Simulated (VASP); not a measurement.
Write the native input for VASP 6.6.1 that does the following.

```yaml
Task: single point
Functional: PBE
Potentials_or_basis: VASP PAW PBE potentials, release 64 (Ce, S)
Cutoff: 520 eV
k_mesh: 6 × 6 × 6
Occupations: gaussian, width 0.05 eV
Spin: collinear spin, ferrimagnetic start
Starting_moments: "[1.0, -0.5, 0.0, 0.0] μB"
Supercell_matrix: "[1, 1, 0, -1, 1, 0, 0, 0, 1]"
Further_INCAR_settings: ALGO = Fast; EDIFF = 1e-07
```

The structure of CeS lies in POSCAR:

```
CeS
1.0
    2.8830000200      2.8830000200      5.7660000400
    2.8830000200     -2.8830000200      0.0000000000
    2.8830000200      2.8830000200      0.0000000000
Ce S
2 2
Direct
    0.5000000000      0.0000000000      0.5000000000
    0.0000000000      0.5000000000      0.5000000000
    0.0000000000      0.0000000000      0.0000000000
    0.5000000000      0.5000000000      0.0000000000
```

The cell comes from a database or a generator and needn't be the stable form of this composition.

One way to write it, as run:

INCAR

```
SYSTEM = CeS
ALGO = Fast
EDIFF = 1E-7
ENCUT = 520
GGA = PE
ISIF = 2
ISMEAR = 0
ISPIN = 2
LASPH = .True.
LCHARG = .False.
LMAXMIX = 6
LORBIT = 11
LREAL = .False.
LWAVE = .False.
MAGMOM = 1 -0.5 0 0
NELM = 120
PREC = Accurate
SIGMA = 0.05
```

KPOINTS

```
k-points
0
Gamma
  6 6 6
  0 0 0
```

Potentials or basis: VASP PAW PBE potentials, release 64 (Ce, S).

Run with:

```sh
$ cat potpaw_PBE.64/Ce/POTCAR potpaw_PBE.64/S/POTCAR > POTCAR
$ mpirun -np 1 vasp_std > vasp.out
```

It gave:

```json
{
  "Pressure": "-2.7 GPa",
  "Band gap on the k mesh": "none (metal or under the smearing width)",
  "Net moment": "0.00 μB per cell",
  "Site moments": "Ce +0.66, -0.66; S +0.01, -0.01 μB",
  "Valence electrons inside the program's atomic spheres": "Ce 9.64; S 3.75"
}
```

Caveat: the magnetic or orbital state may not be the lowest; spin-orbit coupling is left out, which moves the levels of the heavy elements; without U or exact exchange the f levels are misplaced, which can shift volumes.

It took 7.8 min on 1 thread of Intel(R) Xeon(R) 6975P-C (Granite Rapids) (shared host), peak memory 0.36 GiB.
